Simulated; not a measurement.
# A strain series on AlAs (zincblende): uniaxial along [111], other directions held

Zincblende AlAs, relaxed with r2SCAN, then strained (uniaxial along [111], other directions held; changes of length per length, axes as in the cell below) with the atoms relaxed again within the symmetry that is left. The symmetry is F-43m (No. 216, cubic); conventional cell a = 5.678 Å, 22.88 Å³ an atom. Around Al lie 4 As at 2.46 Å; around As lie 4 Al at 2.46 Å. The values are computed, spin-unpolarised, and not measurements.

```yaml
crystal:
  lattice:
    - [0.00000, 2.83892, 2.83892]
    - [2.83892, 0.00000, 2.83892]
    - [2.83892, 2.83892, 0.00000]
  atoms:
    - { symbol: Al, position: [0.00000, 0.00000, 0.00000] }
    - { symbol: As, position: [0.25000, 0.25000, 0.25000] }
```

Gaps are the least over each mesh (PBE 8×8×8, r2SCAN 8×8×8, HSE06 6×6×6 when unstrained) and the special points, which keep their unstrained names; stress is the change from the unstrained cell, compression positive.

```csv
strain (%),"gap, PBE (eV)","gap, r2SCAN (eV)","gap, HSE06 (eV)","edges, HSE06","stress along the strain, r2SCAN (GPa)","energy rise, r2SCAN (meV/atom)"
-5.0,0.996,1.341,1.615,Γ → X,+8.25,28.8
-3.46,1.163,1.513,1.788,Γ → X,+5.61,13.6
0.0,1.460,1.815,2.093,Γ → X,0.00,0.0
+4.25,1.380,1.717,2.005,Γ → X,-6.00,18.7
+5.0,1.362,1.695,1.984,Γ → X,-6.93,25.7
```

Between zero and the nearest strains the slope of the HSE06 gap against strain is +0.088 eV per percent for negative and -0.021 for positive strain; it falls either way, as happens when edge states split or other valleys take over.

The runs are scalar-relativistic, without spin-orbit coupling.

The meshes of the hybrids are coarse, so their gaps aren't converged to the digits shown.

Wall-clock times with 2 atoms in the input: PBE single point (5 runs), 1 to 5.6 s each on 2 to 4 threads; r2SCAN single point (5 runs), 2.2 to 13 s each on 2 to 4 threads; HSE06 single point (5 runs), 25 s to 3.2 min each on 2 to 4 threads, plus one NVIDIA H100 GPU for one of the runs. They ran on 2 to 4 threads of AMD EPYC 7R13 (Zen 3) or Intel Xeon Platinum 8559C (Emerald Rapids), where recorded, plus one NVIDIA H100 GPU for one of the runs. Each time covers all that its run computed. Some hosts were shared, and the program was a development build.
